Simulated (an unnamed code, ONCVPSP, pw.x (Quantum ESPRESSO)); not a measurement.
# From atom to crystal: ONCV potential for P

| Quantity | Value |
| --- | --- |
| Element | phosphorus |
| Generator | ONCVPSP 4.0.1.1 (patched build) |
| Type | optimised norm-conserving Vanderbilt (ONCV) |
| Functional | PBEsol |
| Relativity | scalar-relativistic |
| Frozen core | [Ne] |
| Valence charge | 5 |
| Reference configuration | 3s2 3p3 |
| Partial waves | 3s: rc 1.65 bohr, ncon 5, nbas 8, qcut 4.4 1/bohr, 1 projector; 3p: rc 1.80 bohr, ncon 4, nbas 7, qcut 4.5 1/bohr, 1 projector; d scattering state at 0.19 Ha: rc 1.85 bohr, ncon 4, nbas 7, qcut 5.9 1/bohr, 2 projectors, debl 1.5 Ha |
| Local potential | polynomial inside 1.65 bohr (lpopt 5, dvloc0 0 Ha) |
| Core correction | Teter function, fcfact 4, rcfact 1.4 |

Atomic tests: cutoffs needed: 11 Ha and 38 Ha (the cutoffs (Ha) at which the residual kinetic energy of the hardest occupied pseudo-wave falls to 1 and 0.1 mHa per electron); ghost test: no bound ghost flagged; no localised positive-energy state flagged; largest excitation error: +56 meV (all-electron minus pseudo) for 3s2 3p0, out of 4 test configurations.

Crystal test: fcc P in pw.x 7.5, no spin, 15³ k-points, Fermi–Dirac smearing 0.01 Ry, cutoffs 90/360 Ry. The reference is all-electron LAPW (unnamed code) with the same functional, mesh and smearing; V0 and B0 come from Birch–Murnaghan fits to the pressures at five volumes. Errors are pseudo minus all-electron; Δ is the rms difference of the E(V) curves that follow from these fits, minima aligned, over ±6 % about the mean V0. Mesh and smearing are coarse, so the numbers serve the comparison and aren't converged zero-temperature values; the lattice is a test structure that the element need not adopt.

All-electron: a0 = 3.827 Å (V0 = 14.01 Å³/atom), B0 = 103.0 GPa.

Question: How far does the potential miss the all-electron equation of state?

Answer: mean pressure error (GPa): -0.69; a0 (Å): 3.818; a0 error (%): -0.23; B0 error (%): +0.7; Δ (meV/atom): 2.1.

```json
{"V (Å³/atom)": "13.391", "P all-electron (GPa)": "5.09", "P pseudo (GPa)": "4.30"}
{"V (Å³/atom)": "13.744", "P all-electron (GPa)": "2.06", "P pseudo (GPa)": "1.33"}
{"V (Å³/atom)": "14.096", "P all-electron (GPa)": "-0.60", "P pseudo (GPa)": "-1.28"}
{"V (Å³/atom)": "14.448", "P all-electron (GPa)": "-2.97", "P pseudo (GPa)": "-3.61"}
{"V (Å³/atom)": "14.801", "P all-electron (GPa)": "-5.09", "P pseudo (GPa)": "-5.69"}
```

Question: At the middle volume, how do free energy and pressure move when the wave cutoff is lowered (ecutrho kept at four times it)?

Answer:

```csv
cutoff (Ry),shift of F (meV/atom),shift of P (GPa)
40,+16.6,-0.29
54,+8.2,+0.13
72,+5.5,-0.04
```

The run at the middle volume (120 k-points, 5 iterations) took about 13 s on one core of a shared host (Intel(R) Xeon(R) Platinum 8175M CPU @ 2.50GHz, 96 threads, 755 GiB, load 46).
